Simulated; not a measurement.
The elements of this relaxed trial crystal are hidden behind letters.

```
lattice vectors (Å)
   6.6709    0.0000    0.0000
  -3.3355    5.7772    0.0000
   0.0000    0.0000    8.4137
fractional positions
X 0.3333 0.6667 0.5000
X 0.6667 0.3333 0.5000
Z 0.3333 0.6667 0.0000
Z 0.6667 0.3333 0.0000
Q 0.3333 0.6667 0.2301
Q 0.6667 0.3333 0.2301
Q 0.6667 0.3333 0.7699
Q 0.3333 0.6667 0.7699
```

These are results of DFT PBE, scalar-relativistic, plane waves, PAW, not measurements. Cutoff 420 eV, Γ-centred 6×6×6 mesh (8-atom cell), Gaussian smearing of 0.10 eV, no spin polarisation.

* Space group: P6/mmm (No. 191)
* Conventional cell: a = 6.671 Å, c = 8.414 Å
* Volume per atom: 40.53 Å³
* Density: 2.16 g/cm³
* Energy over the elements: −1.35 eV/atom
* Gap on the 6×6×6 mesh of the 8-atom cell: 0 eV (a metal)

Energies are uncorrected and count from the elements' standard states at the same level.

Question: X is an s-block element of period 5, Z is a d-block element of period 5 and Q is a p-block element of period 2. Which elements are they?

Answer: X = Sr, Z = Zr, Q = O, so the formula is SrZrO2. Density times volume gives a mean mass of 2.16 × 40.53/1.6605 = 52.7 u per atom, and this set has 52.7 u. Sr has 2 O at 2.27 Å; around Zr lie 2 O at 1.94 Å; O has 1 Zr at 1.94 Å and 1 Sr at 2.27 Å. Other sets within the hints have nearly the same mass, so mass alone doesn't settle it; this one was computed.

The cell is a metal run without spin, though a test with spin on the coarse mesh kept 2.2 μB a cell, so a magnetic state probably lies lower. Symmetry constrained the relaxation, so the result can be a saddle point. Another cell of SrZrO2 relaxed alike, in P4/mmm, lies 1.31 eV/atom lower, so this cell isn't the stable form at this level.

Wall-clock times, where recorded: PBE single point (2 runs, 8 atoms), 9.8 to 24 s each; PBE cell relaxation (3 runs, 4 to 8 atoms), 1.8 to 3.8 min each. They ran on one thread of Arm Neoverse V1. Launch command: `dft run input.yaml --threads 1 --pin off --max-ram 2560MiB --backend cpu --events-out ev --progress --plain --runs-dir out`. This isn't a like-for-like benchmark. The hosts were shared, so the times are rough. The program was a development build.
